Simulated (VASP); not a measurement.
# Settings for NiO: exchange constants from collinear orders

NiO, Fm-3m (no. 225), 16 atoms in the cell. PBE, DFT+U, collinear orders mapped on a Heisenberg model; PAW potentials Ni, O (PBE set). VASP 6.6.1.

Wanted: order energies within 2 meV per magnetic atom.

Supercell matrix: 2, 0, 0, 0, 2, 0, 0, 0, 2; U: 4 eV on Ni d; LDAUTYPE: 2.

POSCAR:
```
NiO
1.0
    0.0000000000      4.1718032828      4.1718032828
    4.1718032828      0.0000000000      4.1718032828
    4.1718032828      4.1718032828      0.0000000000
Ni O
8 8
Direct
    0.0000000000      0.0000000000      0.0000000000
    0.0000000000      0.0000000000      0.5000000000
    0.0000000000      0.5000000000      0.0000000000
    0.0000000000      0.5000000000      0.5000000000
    0.5000000000      0.0000000000      0.0000000000
    0.5000000000      0.0000000000      0.5000000000
    0.5000000000      0.5000000000      0.0000000000
    0.5000000000      0.5000000000      0.5000000000
    0.2500000000      0.2500000000      0.2500000000
    0.2500000000      0.2500000000      0.7500000000
    0.2500000000      0.7500000000      0.2500000000
    0.2500000000      0.7500000000      0.7500000000
    0.7500000000      0.2500000000      0.2500000000
    0.7500000000      0.2500000000      0.7500000000
    0.7500000000      0.7500000000      0.2500000000
    0.7500000000      0.7500000000      0.7500000000
```

The series start from Electronic algorithm: Normal; Density mixing: linear for magnets; Projectors in real space: false; Precision mode: Accurate; SCF threshold (eV): 1e-5; Cutoff (eV): 400; k-point spacing (1/Å): 0.5. Each series keeps the choices made before it, and each single choice may use up half of a tolerance. Times cover all steps of a run.

## Electronic algorithm

| Electronic algorithm | Order energies, largest deviation (meV per magnetic atom) | Time (s) |
|---|---|---|
| Normal | 0.0 | 154 |
| Fast | 0.0 | 157 |

## Density mixing

| Density mixing | Order energies, largest deviation (meV per magnetic atom) | Time (s) |
|---|---|---|
| linear for magnets | 0.0 | 154 |
| default | 0.0 | 122 |
| AMIX 0.2, AMIX_MAG 0.8 | 0.0 | 150 |

## Projectors in real space

| Projectors in real space | Order energies, largest deviation (meV per magnetic atom) | Time (s) |
|---|---|---|
| false | 0.0 | 154 |
| Auto | 0.0 | 364 |

## Precision mode

| Precision mode | Order energies, largest deviation (meV per magnetic atom) | Time (s) |
|---|---|---|
| Accurate | 0.0 | 154 |
| Normal | 0.0 | 110 |

## SCF threshold (eV)

| SCF threshold (eV) | Order energies, largest deviation (meV per magnetic atom) | Time (s) |
|---|---|---|
| 0.0001 | 0.0 | 140 |
| 1e-5 | 0.0 | 154 |
| 1e-6 (reference) | 0.0 | 146 |

## Cutoff (eV)

| Cutoff (eV) | Order energies, largest deviation (meV per magnetic atom) | Time (s) |
|---|---|---|
| 300 | 0.9 | 81 |
| 350 | 0.6 | 96 |
| 400 | 0.2 | 140 |
| 450 | 0.1 | 159 |
| 520 | 0.1 | 188 |
| 600 (reference) | 0.0 | 218 |

## k-point spacing (1/Å)

| k-point spacing (1/Å) | Order energies, largest deviation (meV per magnetic atom) | Time (s) |
|---|---|---|
| 0.7 | 1.4 | 65 |
| 0.5 | 0.3 | 81 |
| 0.4 | 0.3 | 183 |
| 0.3 | 0.1 | 219 |
| 0.24 (reference) | 0.0 | 342 |

## Question

The rows run from the loosest to the tightest (no order: electronic algorithm, density mixing, projectors in real space, precision mode). For each series: choose the loosest value from which every tighter one stays within half of the tolerance; where there is no order, keep the first row unless others stay within half of the tolerance and take at least 30 % less time, and then take the fastest.

## Answer

- Electronic algorithm: Normal
- Density mixing: linear for magnets
- Projectors in real space: false
- Precision mode: Accurate
- SCF threshold (eV): 0.0001
- Cutoff (eV): 300
- k-point spacing (1/Å): 0.5

## All choices together

| Input | Order energies, largest deviation (meV per magnetic atom) | Time (s) |
|---|---|---|
| default cutoff, precision, smearing, threshold and mixing without LASPH on a coarse mesh (naive) | 9.0 | 74 |
| chosen settings | 1.0 | 81 |
| reference settings throughout | 0.0 | 1261 |

The tolerance is met.

Values of the reference run: Order energies: 0, -129.5, 14.69, -58.01 meV per magnetic atom, against the parallel order.

## The input

INCAR.step1:
```
SYSTEM = NiO
PREC = Accurate
ENCUT = 300
EDIFF = 1E-4
NELM = 200
ALGO = Normal
ISMEAR = 0
SIGMA = 0.05
LREAL = .FALSE.
LASPH = .TRUE.
LMAXMIX = 4
LORBIT = 11
LWAVE = .FALSE.
LCHARG = .FALSE.
GGA = PE
ISPIN = 2
AMIX = 0.2
BMIX = 1E-4
AMIX_MAG = 0.8
BMIX_MAG = 1E-4
LDAU = .TRUE.
LDAUTYPE = 2
LDAUL = 2 -1
LDAUU = 4 0
LDAUJ = 0 0
LDAUPRINT = 1
MAGMOM = 2 2 2 2 2 2 2 2 0 0 0 0 0 0 0 0
```

INCAR.step2, as INCAR.step1 but for:
```
- MAGMOM = 2 2 2 2 2 2 2 2 0 0 0 0 0 0 0 0
+ MAGMOM = 2 2 2 2 -2 -2 -2 -2 0 0 0 0 0 0 0 0
```

INCAR.step3 to INCAR.step4 change the same tag again: MAGMOM = 2 2 -2 -2 -2 -2 2 2 0 0 0 0 0 0 0 0, 2 2 2 -2 -2 2 -2 -2 0 0 0 0 0 0 0 0.

KPOINTS:
```
Automatic mesh
0
Gamma
  3 3 3
  0 0 0
```

Commands (each step's output is kept before the next begins):
```
cat potpaw_PBE.64/Ni/POTCAR potpaw_PBE.64/O/POTCAR > POTCAR
cp INCAR.step1 INCAR
mpirun -np 8 vasp_std > vasp.out
rm WAVECAR CHG
cp INCAR.step2 INCAR
mpirun -np 8 vasp_std > vasp.out
rm WAVECAR CHG
cp INCAR.step3 INCAR
mpirun -np 8 vasp_std > vasp.out
rm WAVECAR CHG
cp INCAR.step4 INCAR
mpirun -np 8 vasp_std > vasp.out
```

Limits: Mean-field theory gives too high a temperature for these constants; only collinear orders were run; these are results with U (4 eV on Ni d).

The chosen input took VASP 6.6.1 81 s on 8 cores (Intel Xeon 6975P-C (Granite Rapids)), a shared host.

## An input that fails: too few electronic steps

The electronic loop stops at its limit of 8 steps.

Changes against the starting input:
```
- NELM = 200
+ NELM = 8
```
